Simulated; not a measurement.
## Two states of TiBO₃

```
O Ti B
1.0
     5.58159    0.00000    0.00000
    -1.88616    4.19588    0.00000
     0.00000    0.00000   20.09505
O Ti B
6 2 2
Direct
  0.67375 0.11990 0.47718
  0.72479 0.60043 0.42299
  0.63409 0.51946 0.53681
  0.07182 0.41791 0.57701
  0.21591 0.55618 0.44792
  0.11466 0.99077 0.51855
  0.95819 0.09750 0.43594
  0.39156 0.75868 0.53526
  0.71502 0.46246 0.48151
  0.07140 0.14080 0.57546
```

Method: r2SCAN, with U_eff = 5.89 eV on Ti d (all-electron-ortho-atomic projectors), dipole correction along c; PAW, plane waves to 500 eV, 4×4×1 Γ-centred mesh, fermi-dirac occupations (width 0.1 eV), atoms fixed.

State A: Ti7 up, Ti8 up (collinear spin). State B: Ti7 up, Ti8 down (collinear spin).

**Question.** Which state is lower, and how do they differ?

**Answer.** State A is lower by 2.5 meV an atom at zero smearing. So small a gap isn't resolved on this mesh where a state is a metal.

```tsv
state	free energy (meV/atom)	largest moment in a small sphere (μB)	net moment (μB/cell)	gap on mesh (eV)	pressure (GPa)	largest force (eV/Å)
A	0.0	0.74	2.00	0.06 (under the smearing)	0.1	6.05
B	2.7	0.73	0.00	0.07 (under the smearing)	0.1	6.09
```

Origin: a slab in vacuum, so it need not be a known compound. Caveats: the exchange-correlation potential is rough where the density is thin; the k mesh is coarse if the cell is a metal; atoms or cell far from equilibrium; stress is the mean over slab and vacuum.

Cost: of two timed runs behind this (inputs of 10 atoms), the shorter took 2.1 min of wall time and the longer 3.2 min, on 2 threads (processor not recorded). Launch command: `dft run input.yaml --threads 2 --pin off --max-ram 5120MiB --backend cpu --events-out ev --progress --plain --runs-dir out`. The program was a development build.
